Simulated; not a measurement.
**Kick test of a cell of ZrO₂**

The cell was reached from a generator's guess, though it ends in a space group that the Crystallography Open Database lists for this formula.

The calculation used an electronic-structure code, DFT PBE+D3(BJ), scalar-relativistic, plane waves, PAW. Plane waves to 420 eV, a k mesh through Γ of 8×8×8 on the computed 3-atom cell and Gaussian smearing (0.02 eV); no spin polarisation.

The cell below (3 atoms, space group Fm-3m (No. 225)) is relaxed within its symmetry.

```xyz
3
Lattice="0.0000 2.5439 2.5439 2.5439 0.0000 2.5439 2.5439 2.5439 0.0000" Properties=species:S:1:pos:R:3 pbc="T T T"
Zr    2.5439    2.5439    2.5439
O     3.8158    3.8158    3.8158
O     1.2719    1.2719    1.2719
```

For the test a repeat of it with 6 atoms (edges 3.60, 3.60, 6.23 Å) was strained at random (σ = 1.5 % a component), the atoms were moved at random (σ = 0.05 Å), and all was relaxed again on a coarse 6×6×6 mesh (in the run’s order of axes) with 0.10 eV smearing, with no symmetry imposed.

**Question.** Does it come back?

**Answer.** It returns, within 1 meV/atom of the unmoved cell on that mesh and with the same symmetry when read at 0.1 Å. So it is stable against the distortions that fit this cell and that this random move excites. Modes that don't fit the cell aren't tested.

Wall-clock times, where recorded: PBE+D3(BJ) single point (6 atoms), 1.9 s; PBE+D3(BJ) cell relaxation (2 runs, 3 to 6 atoms), 2 to 70 s each. They ran on one thread of Intel Xeon 6975P-C (Granite Rapids). The times give a sense of scale, and aren't a controlled comparison. The hosts were shared, so the times are rough. The program was a development build.
